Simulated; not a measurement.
Input

```yaml
crystal:
  lattice:
    - [4.3788381888, 0.0, 0.0]
    - [0.0, 4.3788381888, 0.0]
    - [0.0, 0.0, 4.3788381888]
  atoms:
    - { symbol: Mn, position: [0.0, 0.0, 1.0] }
    - { symbol: Mn, position: [0.5, 0.5, 0.5] }
    - { symbol: Mn, position: [0.25, 0.0, 0.5] }
    - { symbol: Mn, position: [0.75, 0.0, 0.5] }
    - { symbol: Mn, position: [0.5, 0.25, 1.0] }
    - { symbol: Mn, position: [0.5, 0.75, 1.0] }
    - { symbol: Mn, position: [1.0, 0.5, 0.25] }
    - { symbol: Mn, position: [1.0, 0.5, 0.75] }
hamiltonian:
  xc: r2scan
  pseudopotentials:
    kind: paw
    paw:
      Mn: "pseudopotentials/Mn.paw"
basis:
  ecutwfc: 500
  fft_grid_basis: typed
kpoints:
  mp_grid: { grid: [8, 8, 8], shift: [0, 0, 0] }
magnetization:
  spin_polarized: false
scf:
  occupations: { method: fermi_dirac, width: 0.1 }
```

Output

```
Engine: dft, x86_64-unknown-linux-gnu
Pseudopotentials: kind: paw
Pseudopotential: Mn, paw, valence charge 15, recommended cutoff 500 eV (meta_gga) 
Functional definition: r2SCAN
  parameter k0 = 0.174
  parameter k1 = 0.065
  parameter a1 = 4.9479
  exchange = r2scan_x(k0 = k0, k1 = k1, a1 = a1)
  correlation = r2scan_c
Crystal: 8 atoms, lattice volume = 83.961 Å³
Basis set: ecut = 500 eV, 2103 PW (Γ), exchange–correlation on 128×128×128 points (64 copies of the dense FFT grid, shifted against one another)
Bands: 72, of which v1, the nominal top of the filled ones, is band 60 counted from 1 (59 counted from 0)
Symmetry: 48 space group operations
Space group: Pm-3n (ITA 223), of the structure as read, at distance tolerance 4.4e-5 Å
k-points: 35 of 512
Non-local potential: Mn, projectors of the file, l = 0: 3, l = 1: 2, l = 2: 3, l = 3: 1
PAW form: soft (Blöchl's): semilocal exchange-correlation on the pseudo side does not see the compensation charge
PAW frozen core: Mn, regenerated for the run's functional (the file was generated under x = pbe(κ = 0.804, μ = 0.2195149727645171), c = pbe(β = 0.06672455060314922))
PAW one-centre angular grid: Mn, 590 points (default); XC on 160 Gauss nodes
Initial density: superposition of atomic densities (neutral atoms: chi_scale 0, normalization atom), corrected by the library's trained network
Initial wavefunctions: pseudopotential atomic-orbital guess
Functional: x = r2scan, c = r2scan; τ floored in thin density (d = 2e-4 eV/Å³)
SCF iter   1: F=—  HF=-31227.843782 eV  |F-HF|=—  |Δ(HF+E_count)|=         —  Δρ=2.10e-2  dr2=2.60e-1  dr2_τ=4.00e-1  ethr=1.77e-3  ⟨swp⟩=3.6  Hψ=8790  notcnv=0
SCF iter   2: F=—  HF=-31228.180764 eV  |F-HF|=—  |Δ(HF+E_count)|=   3.37e-1  Δρ=3.29e-2  dr2=9.36e-1  dr2_τ=1.22e-2  ethr=2.16e-4  ⟨swp⟩=2.9  Hψ=5437  notcnv=0  recentre
SCF iter   3: F=—  HF=-31228.162079 eV  |F-HF|=—  |Δ(HF+E_count)|=   1.87e-2  Δρ=2.09e-2  dr2=3.97e-1  dr2_τ=4.91e-3  ethr=2.16e-4  ⟨swp⟩=3.0  Hψ=3952  notcnv=0
SCF iter   4: F=—  HF=-31228.144140 eV  |F-HF|=—  |Δ(HF+E_count)|=   1.79e-2  Δρ=3.83e-3  dr2=2.94e-3  dr2_τ=4.48e-4  ethr=2.16e-4  ⟨swp⟩=2.2  Hψ=3371  notcnv=0
SCF iter   5: F=—  HF=-31228.147925 eV  |F-HF|=—  |Δ(HF+E_count)|=   3.78e-3  Δρ=2.32e-3  dr2=2.99e-3  dr2_τ=3.30e-5  ethr=2.45e-6  ⟨swp⟩=2.0  Hψ=4603  notcnv=0
SCF iter   6: F=—  HF=-31228.147708 eV  |F-HF|=—  |Δ(HF+E_count)|=   2.17e-4  Δρ=8.14e-4  dr2=6.26e-4  dr2_τ=6.06e-6  ethr=2.45e-6  ⟨swp⟩=2.0  Hψ=3465  notcnv=0
SCF iter   7: F=—  HF=-31228.147704 eV  |F-HF|=—  |Δ(HF+E_count)|=   3.40e-6  Δρ=2.13e-4  dr2=4.43e-5  dr2_τ=5.77e-7  ethr=5.21e-7  ⟨swp⟩=1.1  Hψ=2533  notcnv=0
SCF iter   8: F=—  HF=-31228.147700 eV  |F-HF|=—  |Δ(HF+E_count)|=   3.80e-6  Δρ=4.28e-5  dr2=1.14e-6  dr2_τ=1.12e-8  ethr=3.69e-8  ⟨swp⟩=1.5  Hψ=2820  notcnv=0
SCF iter   9: F=—  HF=-31228.147700 eV  |F-HF|=—  |Δ(HF+E_count)|=   1.97e-7  Δρ=2.58e-5  dr2=5.60e-7  dr2_τ=5.75e-9  ethr=9.50e-10  ⟨swp⟩=2.0  Hψ=4552  notcnv=0
SCF iter  10: F=—  HF=-31228.147700 eV  |F-HF|=—  |Δ(HF+E_count)|=   1.79e-8  Δρ=1.07e-5  dr2=1.09e-7  dr2_τ=9.01e-10  ethr=4.67e-10  ⟨swp⟩=2.0  Hψ=2919  notcnv=0
SCF iter  11: F=-31228.147700 eV  HF=-31228.147700 eV  |F-HF|=1.18e-9  |Δ(HF+E_count)|=   3.74e-9  Δρ=1.24e-6  dr2=1.31e-9  dr2_τ=4.21e-11  ethr=8.33e-11  ⟨swp⟩=2.0  Hψ=4738  notcnv=0
SCF 1 converged in 11 iterations: F = -31228.147700 eV  dr2 = 1.31e-9
SCF converged after 11 iterations
Free energy (F): -31228.147700 eV
Harris-Foulkes:  -31228.147700 eV  (|F-HF|=1.18e-9)
Internal energy: -31227.717831 eV  (E = F + TS)
E sigma→0 (E₀):  -31227.932765 eV
Entropy (-TS):   -0.429870 eV (-53.734 meV/atom)
Fermi energy:    21.022624 eV
--- Per-component energies (eV) ---
  E_band       = -1357.780744
  E_kinetic    = 2474.723387
  E_local      = -12355.140842  (includes V_loc(G=0)·N_el)
  E_nonlocal   = 1895.759202
  E_hartree    = 5158.393175
  E_xc         = -897.813173
  E_vxc        = -1324.194098  (∫ρ·V_xc dr)
  E_paw        = -10443.768073  (= ΣΔE_a)
  E_vpaw       = -2456.964942  (= ΣTr[D̂ρ^β])
  E_aug_tail   = -0.000033  (compensation charges beyond the density's cutoff)
  E_vtau       = 91.249156  (kinetic-family band-sum trace: ∫τ·v_τ [+ j·A + Jᵃ·Aᵃ] dr)
  E_ewald      = -17057.607128
  E_core_change = -2.264345  (= ΣΔE_core)
  E_smearing   = -0.429870  (= −TS)
  E_closure    = -0.000000  (closes the sum)
  Σ components = -31228.147700   (vs F -31228.147700, Δ=0.00e0)
```

Time and hardware: the run behind this (8 atoms in its input) took 21 s of wall time on 2 threads (processor not recorded). The program was a development build.
